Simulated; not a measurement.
A plane-wave DFT run (scalar-relativistic PAW potentials unless the input names others): input and command.

```yaml
crystal:
  lattice:
    - [6.2261471843, 0.0, 0.0]
    - [0.0, 6.2261471843, 0.0]
    - [0.0, 0.0, 6.2261471843]
  atoms:
    - { symbol: "Y", position: [0.0, 0.5, 0.25] }
    - { symbol: "Y", position: [0.0, 0.5, 0.75] }
    - { symbol: "Y", position: [0.25, 0.0, 0.5] }
    - { symbol: "Y", position: [0.75, 0.0, 0.5] }
    - { symbol: "Y", position: [0.5, 0.75, 0.0] }
    - { symbol: "Y", position: [0.5, 0.25, 0.0] }
    - { symbol: Hf, position: [0.0, 0.0, 0.0] }
    - { symbol: Hf, position: [0.5, 0.5, 0.5] }
basis:
  ecutwfc: 420
kpoints:
  mp_grid: { grid: [6, 6, 6] }
hamiltonian:
  xc: pbe
scf:
  occupations: { method: tetrahedron_uncorrected }
output:
  forces: true
  eigenvalues: true
  stress: true
relax:
  adjacent_minimum: "off"
  f_tol: 0.001
  max_steps: 80
  cell: { stress_tol: 0.05 }
  max_displacement: 0.5
```

```bash
dft run input.yaml --threads 1 --pin off --max-ram 2560MiB --backend cpu --events-out ev --progress --plain --runs-dir out
```

Abridged log:
```
Warning: relax: with tetrahedron occupations the Hellmann–Feynman forces and the energy need not agree along the walk (scf.occupations.method in the input reference, under Limitations); prefer a smearing scheme for the relaxation and re-run the relaxed geometry with tetrahedron occupations for the final energies/DOS
Basis set: ecut = 420 eV, 4729 PW (Γ), exchange–correlation on 90×90×90 points (8 copies of the dense FFT grid, shifted against one another)
Bands: 72, of which v1, the nominal top of the filled ones, is band 59 counted from 1 (58 counted from 0)
Symmetry: 48 space group operations
k-points: 20 of 216
SCF iter   1: F=—  HF=-54531.615519 eV  |F-HF|=—  |Δ(HF+E_count)|=         —  Δρ=8.73e-3  dr2=4.89e-1  ethr=1.77e-3  ⟨swp⟩=6.2  Hψ=4830  notcnv=0  defer=11
SCF iter   2: F=—  HF=-54531.569470 eV  |F-HF|=—  |Δ(HF+E_count)|=   4.60e-2  Δρ=3.43e-3  dr2=3.01e-2  ethr=4.14e-4  ⟨swp⟩=2.1  Hψ=2004  notcnv=0  defer=48
SCF iter   3: F=—  HF=-54531.566002 eV  |F-HF|=—  |Δ(HF+E_count)|=   3.47e-3  Δρ=2.11e-3  dr2=1.32e-2  ethr=2.55e-5  ⟨swp⟩=2.0  Hψ=2100  notcnv=0  defer=70
SCF iter   4: F=—  HF=-54531.565122 eV  |F-HF|=—  |Δ(HF+E_count)|=   8.80e-4  Δρ=9.60e-4  dr2=2.67e-3  ethr=1.12e-5  ⟨swp⟩=2.0  Hψ=2740  notcnv=0  defer=70
SCF iter   5: F=—  HF=-54531.564363 eV  |F-HF|=—  |Δ(HF+E_count)|=   7.59e-4  Δρ=2.43e-4  dr2=1.07e-4  ethr=2.26e-6  ⟨swp⟩=2.0  Hψ=2100  notcnv=0  defer=70
SCF iter   6: F=—  HF=-54531.564372 eV  |F-HF|=—  |Δ(HF+E_count)|=   8.48e-6  Δρ=5.59e-5  dr2=8.30e-6  ethr=9.09e-8  ⟨swp⟩=2.0  Hψ=2740  notcnv=0  defer=70
SCF iter   7: F=—  HF=-54531.564234 eV  |F-HF|=—  |Δ(HF+E_count)|=   1.38e-4  Δρ=1.16e-5  dr2=7.42e-7  ethr=7.03e-9  ⟨swp⟩=2.2  Hψ=2159  notcnv=0  defer=70
SCF iter   8: F=-54531.564234 eV  HF=-54531.564234 eV  |F-HF|=3.39e-8  |Δ(HF+E_count)|=   8.35e-8  Δρ=3.44e-6  dr2=4.86e-8  ethr=8.47e-11  ⟨swp⟩=4.0  Hψ=4418  notcnv=0
SCF 1 converged in 8 iterations: F = -54531.564234 eV  dr2 = 4.86e-8
relax step   1: F+E_penalty+E_count = -54531.56423382 eV  Δ(F+E_penalty+E_count) = +0.000e0 eV  max|allowed force component| = 4.409e-18 eV/Å  Δτ_max = 0.0000 Å  P = +0.101 GPa  Ω = 241.356 Å³  (8 SCF iters, dr2 threshold 1.00e-7 eV, accepted)
Crystal: 8 atoms, lattice volume = 242.045 Å³
Initial density: handed on by an earlier stage of this run
Initial wavefunctions: those handed on with the density
   ...
SCF iter   4: F=—  HF=-54531.564354 eV  |F-HF|=—  |Δ(HF+E_count)|=   1.50e-7  Δρ=7.78e-6  dr2=1.85e-7  ethr=1.10e-9  ⟨swp⟩=3.0  Hψ=2945  notcnv=0
SCF iter   5: F=-54531.564354 eV  HF=-54531.564354 eV  |F-HF|=9.60e-10  |Δ(HF+E_count)|=   5.99e-8  Δρ=2.06e-6  dr2=7.50e-9  ethr=2.17e-11  ⟨swp⟩=3.0  Hψ=5623  notcnv=0
SCF 2 converged in 5 iterations: F = -54531.564354 eV  dr2 = 7.50e-9
relax step   2: F+E_penalty+E_count = -54531.56435436 eV  Δ(F+E_penalty+E_count) = -1.205e-4 eV  max|allowed force component| = 1.222e-17 eV/Å  Δτ_max = 0.0000 Å  P = -0.029 GPa  Ω = 242.045 Å³  energy of the carried Pulay correction = -3.590e-5 eV  (5 SCF iters, dr2 threshold 2.56e-8 eV, accepted)
Initial wavefunctions: pseudopotential atomic-orbital guess (no wavefunctions were taken with the density)
SCF iter   1: F=—  HF=-54531.564522 eV  |F-HF|=—  |Δ(HF+E_count)|=         —  Δρ=3.36e-6  dr2=1.30e-8  ethr=7.85e-7  ⟨swp⟩=4.7  Hψ=8412  notcnv=0
SCF iter   2: F=—  HF=-54531.564381 eV  |F-HF|=—  |Δ(HF+E_count)|=   1.41e-4  Δρ=2.30e-6  dr2=1.89e-8  ethr=1.10e-11  ⟨swp⟩=5.0  Hψ=4198  notcnv=0  defer=1
SCF iter   3: F=—  HF=-54531.564381 eV  |F-HF|=—  |Δ(HF+E_count)|=   1.07e-8  Δρ=1.23e-6  dr2=2.61e-9  ethr=1.10e-11  ⟨swp⟩=2.5  Hψ=2745  notcnv=0
SCF iter   4: F=—  HF=-54531.564381 eV  |F-HF|=—  |Δ(HF+E_count)|=   1.32e-9  Δρ=3.20e-7  dr2=2.61e-10  ethr=2.21e-12  ⟨swp⟩=3.0  Hψ=2967  notcnv=0
SCF iter   5: F=—  HF=-54531.564381 eV  |F-HF|=—  |Δ(HF+E_count)|=  6.69e-10  Δρ=1.70e-7  dr2=6.59e-11  ethr=1.00e-12  ⟨swp⟩=4.0  Hψ=4802  notcnv=0
SCF iter   6: F=-54531.564381 eV  HF=-54531.564381 eV  |F-HF|=0.00e0  |Δ(HF+E_count)|=  2.91e-11  Δρ=4.01e-8  dr2=4.45e-12  ethr=1.00e-12  ⟨swp⟩=4.0  Hψ=4339  notcnv=0
SCF 3 converged in 6 iterations: F = -54531.564381 eV  dr2 = 4.45e-12
SCF converged after 6 iterations
Free energy (F): -54531.564381 eV
Harris-Foulkes:  -54531.564381 eV  (|F-HF|=0.00e0)
Internal energy: -54531.559588 eV  (E = F + TS)
E sigma→0 (E₀):  -54531.564381 eV
Entropy (-TS):   -0.004793 eV (-0.599 meV/atom)
Fermi energy:    11.219058 eV
--- Forces (eV/Å), atoms counted from 1 ---
  atom   1  Y      0.00000000     0.00000000     0.00000000
  atom   2  Y      0.00000000     0.00000000     0.00000000
  atom   3  Y      0.00000000     0.00000000     0.00000000
  atom   4  Y      0.00000000     0.00000000     0.00000000
  atom   5  Y      0.00000000     0.00000000     0.00000000
  atom   6  Y      0.00000000     0.00000000     0.00000000
  atom   7  Hf     0.00000000     0.00000000     0.00000000
  atom   8  Hf     0.00000000     0.00000000     0.00000000
--- Stress (GPa, compression-positive) ---
       -0.028597       0.000000       0.000000
        0.000000      -0.028597       0.000000
        0.000000       0.000000      -0.028597
  P = ⅓ Tr σ = -0.0286 GPa (-0.286 kbar)
--- Relaxed structure (2 steps of the walk, 2 accepted, 1 SCFs on fresh bases) ---
  F+E_penalty+E_count = -54531.56438089 eV   max|allowed force component| = 1.901e-17 eV/Å   (the final SCF, on the basis selected at the relaxed cell)
  cell:  # Å, volume = 242.0454 Å³
    - [6.23206932, 0.0, 0.0]
    - [0.0, 6.23206932, 0.0]
    - [0.0, 0.0, 6.23206932]
  atoms:
    - { symbol: Y, position: [0.0, 0.49999999, 0.24999999] }
    - { symbol: Y, position: [0.0, 0.49999999, 0.75] }
    - { symbol: Y, position: [0.24999999, 0.0, 0.49999999] }
    - { symbol: Y, position: [0.75, 0.0, 0.49999999] }
    - { symbol: Y, position: [0.49999999, 0.75, 0.0] }
    - { symbol: Y, position: [0.49999999, 0.24999999, 0.0] }
    - { symbol: Hf, position: [0.0, 0.0, 0.0] }
    - { symbol: Hf, position: [0.49999999, 0.49999999, 0.49999999] }
```

Apart from outputs and empty bands, the input differs from a reference run on usual settings in scf.occupations.width: 0.1 → not typed; scf.occupations.method: "gaussian" → "tetrahedron_uncorrected"; relax.f_tol: 0.01 → 0.001; relax.max_displacement: not typed → 0.5. The reference, at the same start, ended its own course with a relaxed volume of 30.22 Å³/atom, pressure -0.02 GPa, largest force 0.000 eV/Å, no gap on the mesh. This run converged in 19 SCF iterations over all its steps (reference: 19) with an energy at zero smearing 5.35 meV/atom above the reference's, a relaxed volume of 30.26 Å³/atom, pressure -0.03 GPa, largest force 0.000 eV/Å, no gap on the mesh.

The run took 59 s on 1 thread of Arm Neoverse V2, on a shared host, peak memory 0.61 GiB.